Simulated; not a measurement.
# armchair WS2 nanoribbon (N = 7, bare edges): bands by functional and under strain, part 2 of 4

Aim: is the armchair WS2 nanoribbon (N = 7, bare edges) a metal or a semiconductor?

DFT PBE, plane waves, PAW; relaxation of a wire's period (the session's first sound run).

So far. Step 2 (The relaxed wire): The cell's length comes to 5.466 Å with no moment.

### Step 3. Bands of the perfect wire

This step: DFT PBE, plane waves, PAW; bands of a perfect wire.

At the relaxed period the bands are computed along the axis; those that cross an energy going forward count the channels that a perfect wire would open there.

The input, input.yaml:

```yaml
crystal:
  lattice:
    - [16.54, 0.0, 0.0]
    - [0.0, 10.14, 0.0]
    - [0.0, 0.0, 5.4664745615]
  atoms:
    - { symbol: W, position: [0.22661829, 0.5, 0.030961128] }
    - { symbol: W, position: [0.402835725, 0.5, 0.992695525] }
    - { symbol: W, position: [0.597164275, 0.5, 0.992695525] }
    - { symbol: W, position: [0.77338171, 0.5, 0.030961128] }
    - { symbol: S, position: [0.204575337, 0.656788566, 0.323480803] }
    - { symbol: S, position: [0.204575337, 0.343211434, 0.323480803] }
    - { symbol: S, position: [0.401506643, 0.651844118, 0.334288274] }
    - { symbol: S, position: [0.401506643, 0.348155882, 0.334288274] }
    - { symbol: S, position: [0.598493357, 0.651844118, 0.334288274] }
    - { symbol: S, position: [0.598493357, 0.348155882, 0.334288274] }
    - { symbol: S, position: [0.795424663, 0.656788566, 0.323480803] }
    - { symbol: S, position: [0.795424663, 0.343211434, 0.323480803] }
    - { symbol: W, position: [0.301283848, 0.5, 0.510237608] }
    - { symbol: W, position: [0.5, 0.5, 0.501744958] }
    - { symbol: W, position: [0.698716152, 0.5, 0.510237608] }
    - { symbol: S, position: [0.308555532, 0.661580648, 0.824459409] }
    - { symbol: S, position: [0.308555532, 0.338419352, 0.824459409] }
    - { symbol: S, position: [0.5, 0.655775605, 0.834109616] }
    - { symbol: S, position: [0.5, 0.344224395, 0.834109616] }
    - { symbol: S, position: [0.691444468, 0.661580648, 0.824459409] }
    - { symbol: S, position: [0.691444468, 0.338419352, 0.824459409] }
kpoints:
  mp_grid: { grid: [1, 1, 15] }
  band_path: { path: ["Γ", Z], npoints: 50 }
scf:
  occupations: { method: fermi_dirac, width: 0.05 }
hamiltonian:
  xc: pbe
output:
  dos: { e_range: [-5, 4] }
  write_potential: true
  write_density: true
  volumetric_format: npy
  elf: true
```

Command:

```bash
$ dft run input.yaml --threads 4 --pin off --max-ram 16384MiB --backend cpu --events-out ev --progress --plain --runs-dir out
```

Numbers of over 12 decimals in the logs are rounded to 6 here.

What it wrote:

```text
[...]
Crystal: 21 atoms, lattice volume = 916.813 Å³
Basis set: ecut = 420 eV, 17889 PW (Γ)
Bands: 112, of which v1, the nominal top of the filled ones, is band 91 counted from 1 (90 counted from 0)
Symmetry: 4 space group operations
[...]
k-points: 8 of 15 (time reversal used)
[...]
SCF iter   1: F=—  HF=-85331.764358 eV  |F-HF|=—  |Δ(HF+E_count)|=         —  Δρ=7.59e-3  dr2=8.12e-1  ethr=1.77e-3  ⟨swp⟩=7.8  Hψ=4049  notcnv=0  defer=4
[...]
SCF iter  11: F=-85331.712295 eV  HF=-85331.712295 eV  |F-HF|=8.53e-9  |Δ(HF+E_count)|=   3.09e-7  Δρ=1.95e-6  dr2=4.21e-8  ethr=5.49e-11  ⟨swp⟩=11.4  Hψ=3089  notcnv=0
SCF 1 converged in 11 iterations: F = -85331.712295 eV  dr2 = 4.21e-8
[...]
NSCF: frozen V_eff on 51 k-points
WARN: The output density's exchange-correlation potential varies sharply where the density is thin. Do not read a vacuum level from v_tot or v_xc, or from such a field of the output density. On a cell that repeats whose density bears no net charge and no dipole along the vacuum's axis use v_es (v_loc + v_h of the components); under efield.dipole_correction with no amplitude use v_es + v_field, which holds any externa [...]
SCF converged after 11 iterations
Free energy (F): -85331.712295 eV
[...]
Internal energy: -85331.705027 eV  (E = F + TS)
E sigma→0 (E₀):  -85331.708661 eV
Entropy (-TS):   -0.007268 eV (-0.346 meV/atom)
Fermi energy:    1.722713 eV
[...]
--- Band table (eV; the first three rows and the last of 8) ---
  k-point 0: bands = [... 87 lower, 0.8891, 0.9486, 1.1712, 1.5382, 1.9231, 1.9454, 2.1218, 2.1481, ... 17 higher]
  k-point 1: bands = [... 87 lower, 0.8972, 0.9390, 1.1936, 1.5355, 1.9446, 1.9525, 2.1174, 2.1493, ... 17 higher]
  k-point 2: bands = [... 87 lower, 0.9096, 0.9186, 1.2346, 1.4941, 1.9948, 2.0386, 2.1064, 2.1514, ... 17 higher]
  k-point 7: bands = [... 87 lower, 0.8817, 0.9772, 1.2221, 1.2716, 2.0919, 2.1282, 2.4789, 2.4933, ... 17 higher]
```

Wall time 2.5 min (4 threads of Arm Neoverse V1, shared host); peak memory 4.3 GiB; 9.7 min of CPU time.

Numbers from this step:

- energy at zero smearing: -85331.7087 eV
- band gap: 0.3847 eV

Electronic bands along the path, in eV, zero at the Fermi level; v1 is the highest filled band, c1 the lowest empty one:

| point | v4 | v3 | v2 | v1 | c1 | c2 | c3 | c4 |
| --- | --- | --- | --- | --- | --- | --- | --- | --- |
| Γ | -0.83 | -0.77 | -0.55 | -0.18 | 0.20 | 0.22 | 0.40 | 0.43 |
| halfway | -0.89 | -0.76 | -0.45 | -0.37 | 0.37 | 0.43 | 0.51 | 0.56 |
| Z | -0.84 | -0.75 | -0.50 | -0.45 | 0.37 | 0.40 | 0.75 | 0.77 |

Electrostatic potential energy in the cb plane at fractional x = 0.301, with atoms of W and S within 0.2 Å of it. With pseudopotentials it is smooth inside the atoms' cores, unlike the true potential.

Values in eV, 24 rows by 15 columns, each cell a mean:
```
  7   7   7   7   7   7   7   7   7   7   7   7   7   7   7
  7   7   7   7   7   7   7   7   7   7   7   7   7   7   7
  7   7   7   7   7   7   7   7   7   7   7   7   7   7   7
  7   7   7   7   7   7   7   7   7   7   7   7   7   7   7
  6   7   7   7   7   7   7   7   7   6   6   6   5   5   6
  5   6   7   7   7   7   7   7   6   5   3   0  -3  -1   3
  2   5   6   6   6   6   6   6   6   3  -5 -22 -30 -26  -9
 -1   4   6   6   5   5   5   5   4   1 -17 -35 -29 -34 -25
 -1   4   5   5   4   3   2   1   1  -1 -16 -35 -33 -36 -23
  0   3   4   4   2  -2 -10 -17 -16  -9  -7 -18 -26 -21  -7
 -1   0   2   3  -1 -13 -33 -40 -39 -31 -11  -3  -3  -2  -1
 -3  -1   1   2  -3 -22 -40 -40 -40 -39 -19  -2   1   0  -2
 -2  -1   1   2  -2 -19 -39 -40 -40 -37 -16  -2   0   0  -1
  0   2   3   3   1  -7 -22 -33 -32 -20  -8  -7 -11  -8  -3
  0   3   4   5   4   1  -2  -6  -5  -4 -11 -29 -35 -32 -15
 -2   4   5   5   5   4   4   3   3   0 -18 -35 -28 -34 -27
  0   5   6   6   6   6   6   6   5   2 -12 -33 -34 -35 -19
  4   6   6   6   6   6   6   6   6   4   0 -10 -17 -12  -2
  6   6   7   7   7   7   7   7   6   6   5   4   3   3   5
  7   7   7   7   7   7   7   7   7   7   6   6   6   6   6
  7   7   7   7   7   7   7   7   7   7   7   7   7   7   7
  7   7   7   7   7   7   7   7   7   7   7   7   7   7   7
  7   7   7   7   7   7   7   7   7   7   7   7   7   7   7
  7   7   7   7   7   7   7   7   7   7   7   7   7   7   7
```
Columns run along c (5.5 Å; values clipped at the 3rd and 97th percentile), rows up along b (10.1 Å). Atoms in or near the plane, at fractional coordinates: W at (0.51, 0.50), S at (0.82, 0.66), S at (0.82, 0.34).

ELF in the cb plane at fractional x = 0.301, with atoms of W and S within 0.2 Å of it. It is the smooth field of the valence electrons, not physical close to the nuclei.

Ten even steps from '_' (0.00) to '@' (0.93), each cell a mean:
```
______________________________
______________________________
______________________..::::..
____________________::++**++--
::________________..++%%%%%%**
++________________--##@@@@@@%%
**..____________..++%%@@@@@@@@
**::______......::**%%**::==%%
**::____......::--**%%**::==%%
++::........::----==##%%######
==------::::++####++--++++++==
==++++++--==##::--**--::::::::
========::--##++++**::--------
==--::::....--****==++######**
**::..........::--++%%##++**%%
**::____........--##%%++__--%%
**..____________..**%%##**##%%
++..______________==%%@@@@@@@@
--________________::**@@@@@@%%
..__________________==**####++
____________________..--==--::
________________________....__
______________________________
______________________________
```
Columns run along c (5.5 Å), rows up along b (10.1 Å). Atoms in or near the plane, at fractional coordinates: W at (0.51, 0.50), S at (0.82, 0.66), S at (0.82, 0.34).

Valence density in the cb plane at fractional x = 0.301, with atoms of W and S within 0.2 Å of it. It is the smooth field of the valence electrons, not physical close to the nuclei.

Ten steps, logarithmic in the rise over the least value, from '_' (0.0 e/Å³) to '@' (4.9 e/Å³), each cell a mean:
```
______________________________
______________________________
______________________________
______________________________
____________________..::::::..
::..______..____....--==++==--
--................--++******++
==::....::::::::::==****++****
==--::::::------==++****++****
==--::::----++****++********++
====------++%%@@@@%%++++++++==
======--==##@@@@@@@@**========
======--==**@@@@@@%%**========
==--------==**%%%%**++++**++++
==--::::----====++++**********
==--::::::::------==****==****
==::....::::::::::--++********
::................::==++****==
..________________..::------::
______________________........
______________________________
______________________________
______________________________
______________________________
```
Columns run along c (5.5 Å), rows up along b (10.1 Å). Atoms in or near the plane, at fractional coordinates: W at (0.51, 0.50), S at (0.82, 0.66), S at (0.82, 0.34).

The gap is 0.385 eV, with spin left out.

### Step 4. Levels at the same atoms, k-mesh 1×1×11

This step: DFT LDA, plane waves, PAW; bands of a perfect wire at the PBE geometry.

The atoms stay at the PBE geometry and the functional changes. At fixed atoms LDA and the gradient-corrected functionals usually give like bands; this run checks that. Against the first PBE run of this kind, the mesh along the wire has 11 points against 15.

input.yaml: that of step 3 with these lines changed.

```diff
@@ -28,3 +28,3 @@
 kpoints:
-  mp_grid: { grid: [1, 1, 15] }
+  mp_grid: { grid: [1, 1, 11] }
   band_path: { path: ["Γ", Z], npoints: 50 }
@@ -33,8 +33,2 @@
 hamiltonian:
-  xc: pbe
-output:
-  dos: { e_range: [-5, 4] }
-  write_potential: true
-  write_density: true
-  volumetric_format: npy
-  elf: true
+  xc: lda
```

What it wrote:

```text
[...]
Crystal: 21 atoms, lattice volume = 916.813 Å³
Basis set: ecut = 420 eV, 17889 PW (Γ)
Bands: 112, of which v1, the nominal top of the filled ones, is band 91 counted from 1 (90 counted from 0)
Symmetry: 4 space group operations
[...]
k-points: 6 of 11 (time reversal used)
[...]
SCF iter   1: F=—  HF=-83090.942336 eV  |F-HF|=—  |Δ(HF+E_count)|=         —  Δρ=8.78e-3  dr2=1.28e0  ethr=1.77e-3  ⟨swp⟩=7.8  Hψ=3040  notcnv=0  defer=7
[...]
SCF iter  11: F=-83090.775054 eV  HF=-83090.775054 eV  |F-HF|=8.06e-9  |Δ(HF+E_count)|=   9.97e-9  Δρ=1.42e-6  dr2=2.62e-8  ethr=5.49e-11  ⟨swp⟩=12.2  Hψ=2001  notcnv=0
SCF 1 converged in 11 iterations: F = -83090.775054 eV  dr2 = 2.62e-8
[...]
SCF converged after 11 iterations
Free energy (F): -83090.775054 eV
[...]
Internal energy: -83090.764077 eV  (E = F + TS)
E sigma→0 (E₀):  -83090.769565 eV
Entropy (-TS):   -0.010978 eV (-0.523 meV/atom)
Fermi energy:    1.451383 eV
[...]
--- Band table (eV; the first three rows and the last of 6) ---
  k-point 0: bands = [... 87 lower, 0.6746, 0.7046, 0.9366, 1.2850, 1.6257, 1.6601, 1.8204, 1.8473, ... 17 higher]
  k-point 1: bands = [... 87 lower, 0.6870, 0.6910, 0.9757, 1.2823, 1.6617, 1.6801, 1.8103, 1.8477, ... 17 higher]
  k-point 2: bands = [... 87 lower, 0.6325, 0.7290, 1.0253, 1.1958, 1.7884, 1.7896, 1.8345, 1.8465, ... 17 higher]
  k-point 5: bands = [... 87 lower, 0.6735, 0.7731, 0.9904, 1.0412, 1.7770, 1.8190, 2.2114, 2.2490, ... 17 higher]
```

The job ended after 2.1 min (4 threads; peak memory 4.1 GiB; 8.5 min of CPU time).

Numbers from this step:

```yaml
energy_at_zero_smearing: -83090.7696 eV
band_gap: 0.3378 eV
```

The electronic bands at the labelled points (eV, zero at the Fermi level; v1 is the highest filled band, c1 the lowest empty one):

| point | v4 | v3 | v2 | v1 | c1 | c2 | c3 | c4 |
| --- | --- | --- | --- | --- | --- | --- | --- | --- |
| Γ | -0.78 | -0.75 | -0.51 | -0.17 | 0.17 | 0.21 | 0.37 | 0.40 |
| halfway | -0.83 | -0.70 | -0.41 | -0.34 | 0.32 | 0.39 | 0.50 | 0.54 |
| Z | -0.77 | -0.68 | -0.47 | -0.41 | 0.33 | 0.37 | 0.76 | 0.79 |

The gap is 0.338 eV, against 0.385 eV under PBE at the relaxed period.

### Step 5. Another level of theory, k-mesh 1×1×11

This step: DFT PBEsol, plane waves, PAW; bands of a perfect wire at the PBE geometry.

The atoms stay at the PBE geometry and the functional changes. At fixed atoms LDA and the gradient-corrected functionals usually give like bands; this run checks that. Against the first PBE run of this kind, the mesh along the wire has 11 points against 15.

input.yaml: that of step 4 with these lines changed.

```diff
@@ -33,2 +33,2 @@
 hamiltonian:
-  xc: lda
+  xc: pbesol
```

What it wrote:

```text
[...]
Crystal: 21 atoms, lattice volume = 916.813 Å³
Basis set: ecut = 420 eV, 17889 PW (Γ)
Bands: 112, of which v1, the nominal top of the filled ones, is band 91 counted from 1 (90 counted from 0)
Symmetry: 4 space group operations
[...]
k-points: 6 of 11 (time reversal used)
[...]
--- Band table (eV; the first three rows and the last of 6) ---
  k-point 0: bands = [... 87 lower, 0.8456, 0.8924, 1.1158, 1.4807, 1.8462, 1.8732, 2.0366, 2.0639, ... 17 higher]
  k-point 1: bands = [... 87 lower, 0.8610, 0.8745, 1.1540, 1.4719, 1.8793, 1.9016, 2.0278, 2.0654, ... 17 higher]
  k-point 2: bands = [... 87 lower, 0.8182, 0.8965, 1.2023, 1.3792, 2.0093, 2.0104, 2.0570, 2.0667, ... 17 higher]
  k-point 5: bands = [... 87 lower, 0.8375, 0.9372, 1.1657, 1.2147, 2.0017, 2.0414, 2.4158, 2.4412, ... 17 higher]
[key lines of the parts left out:]
SCF converged after 11 iterations
Free energy (F): -84193.886705 eV
Fermi energy:    1.656302 eV
```

Elapsed: 2.1 min, on 4 threads; peak memory 4.1 GiB; 8.5 min of CPU time.

Electronic bands along the path, in eV, zero at the Fermi level; v1 is the highest filled band, c1 the lowest empty one:

| point | v4 | v3 | v2 | v1 | c1 | c2 | c3 | c4 |
| --- | --- | --- | --- | --- | --- | --- | --- | --- |
| Γ | -0.81 | -0.76 | -0.54 | -0.18 | 0.19 | 0.22 | 0.38 | 0.41 |
| halfway | -0.87 | -0.74 | -0.44 | -0.36 | 0.34 | 0.41 | 0.51 | 0.55 |
| Z | -0.82 | -0.72 | -0.50 | -0.44 | 0.35 | 0.38 | 0.76 | 0.78 |

The gap is 0.365 eV, against 0.385 eV under PBE at the relaxed period.

### Step 6. Levels at the same atoms, cutoff 500 eV, k-mesh 1×1×11

This step: DFT r2SCAN, plane waves, PAW; bands of a perfect wire at the PBE geometry.

The atoms stay at the PBE geometry and the functional changes. r2SCAN also reads the kinetic-energy density; it often gives larger moments and wider gaps than PBE, at a higher cost. Against the first PBE run of this kind, the cutoff is 500 eV against 420 and the mesh along the wire has 11 points against 15.

input.yaml: that of step 5 with these lines changed.

```diff
@@ -33,2 +33,2 @@
 hamiltonian:
-  xc: pbesol
+  xc: r2scan
```

What it wrote:

```text
[...]
Crystal: 21 atoms, lattice volume = 916.813 Å³
Basis set: ecut = 500 eV, 23247 PW (Γ), exchange–correlation on 500×300×160 points (64 copies of the dense FFT grid, shifted against one another)
Bands: 112, of which v1, the nominal top of the filled ones, is band 91 counted from 1 (90 counted from 0)
Symmetry: 4 space group operations
[...]
k-points: 6 of 11 (time reversal used)
[...]
--- Band table (eV; the first three rows and the last of 6) ---
  k-point 0: bands = [... 87 lower, 0.6865, 0.7744, 0.9624, 1.3844, 1.9250, 1.9292, 2.1622, 2.1888, ... 17 higher]
  k-point 1: bands = [... 87 lower, 0.7001, 0.7545, 0.9999, 1.3532, 1.9527, 1.9797, 2.1570, 2.1932, ... 17 higher]
  k-point 2: bands = [... 87 lower, 0.6924, 0.7309, 1.0518, 1.2483, 2.0872, 2.1310, 2.1467, 2.2008, ... 17 higher]
  k-point 5: bands = [... 87 lower, 0.6734, 0.7688, 1.0389, 1.0828, 2.1520, 2.1881, 2.4190, 2.4375, ... 17 higher]
[key lines of the parts left out:]
SCF converged after 12 iterations
Free energy (F): -85472.427343 eV
Fermi energy:    1.640026 eV
```

It took 3.7 min on 4 threads; peak memory 6.2 GiB; 15 min of CPU time.

The electronic bands at the labelled points (eV, zero at the Fermi level; v1 is the highest filled band, c1 the lowest empty one):

| point | v4 | v3 | v2 | v1 | c1 | c2 | c3 | c4 |
| --- | --- | --- | --- | --- | --- | --- | --- | --- |
| Γ | -0.95 | -0.87 | -0.68 | -0.26 | 0.28 | 0.29 | 0.52 | 0.55 |
| halfway | -1.01 | -0.89 | -0.57 | -0.48 | 0.50 | 0.56 | 0.60 | 0.64 |
| Z | -0.96 | -0.87 | -0.61 | -0.56 | 0.51 | 0.55 | 0.77 | 0.79 |

The gap is 0.541 eV, against 0.385 eV under PBE at the relaxed period.

### Step 7. The series together

Times are for 4 threads of Arm Neoverse V1, shared host. The series side by side:

| no. | level | band gap (eV) | time | memory (GiB) |
| --- | --- | --- | --- | --- |
| 1 | LDA | 0.3378 | 2.1 min | 4.1 |
| 2 | PBEsol | 0.3647 | 2.1 min | 4.1 |
| 3 | r2SCAN | 0.5406 | 3.7 min | 6.2 |

(Continued in part 3 of 4.)

[Logs are printed without paths, hosts, clocks, repeated set-up lines and the standing remarks that a program may print on its own settings, such as how far it seeks lower states.]

[Hosts, paths, dates, database ids (printed as entryN), source tags and the programs' standing remarks are cut or masked in the printed files.]
